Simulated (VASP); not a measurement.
Write the native input for VASP 6.6.1 that does the following.

| Item | Value |
| --- | --- |
| Task | single point |
| Functional | PBEsol |
| Potentials or basis | VASP PAW PBE potentials, release 64 (Ti_sv, O) |
| Cutoff | 520 eV |
| k mesh | 7 × 7 × 6 |
| Occupations | gaussian, width 0.05 eV |
| Spin | collinear spin, zero start |
| Starting moments | [0.0, 0.0] μB |
| Further INCAR settings | ALGO = Normal; EDIFF = 1e-06 |

The structure of TiO lies in POSCAR:

```
TiO
1.0
    3.0094341500      0.0000000000      0.0000000000
   -1.5047170800      2.6062464300      0.0000000000
    0.0000000000      0.0000000000      2.9370586300
Ti O
1 1
Direct
    0.0000000000      0.0000000000      0.0000000000
    0.6666666667      0.3333333333      0.5000000000
```

The cell comes from a database or a generator and needn't be the stable form of this composition.

These files were run (other wordings do the same):

INCAR

```
SYSTEM = TiO
  PREC = Accurate
  ENCUT = 520
  EDIFF = 1E-6
  ISMEAR = 0
  SIGMA = 0.05
  LREAL = .FALSE.
  LASPH = .TRUE.
  NELM = 60
  ALGO = Normal
  ISIF = 2
  LWAVE = .FALSE.
  LCHARG = .FALSE.
  ISPIN = 2
  MAGMOM = 0 0
  LORBIT = 11
  LMAXMIX = 4
  GGA = PS
```

KPOINTS

```
regular mesh
0
G
  7 7 6
  0 0 0
```

Potentials or basis: VASP PAW PBE potentials, release 64 (Ti_sv, O).

Launch:

```bash
$ cat potpaw_PBE.64/Ti_sv/POTCAR potpaw_PBE.64/O/POTCAR > POTCAR
$ mpirun -np 1 vasp_std > vasp.out
```

Results of the run:

```
Pressure                                              : -32.7 GPa
Band gap on the k mesh                                : none (metal or under the smearing width)
Net moment                                            : 0.00 μB per cell
Valence electrons inside the program's atomic spheres : Ti 10.15; O 4.93
```

Caveat: the pressure on the cell as given is tens of GPa; the PAW data sets were made with another functional, which shifts forces and pressure a little; semilocal functionals often make such compounds metallic where correlation or magnetic order opens a gap, which also shifts bond lengths.

It took 8 s on 1 thread of Intel(R) Xeon(R) 6975P-C (Granite Rapids), on a shared host, peak memory 0.15 GiB.
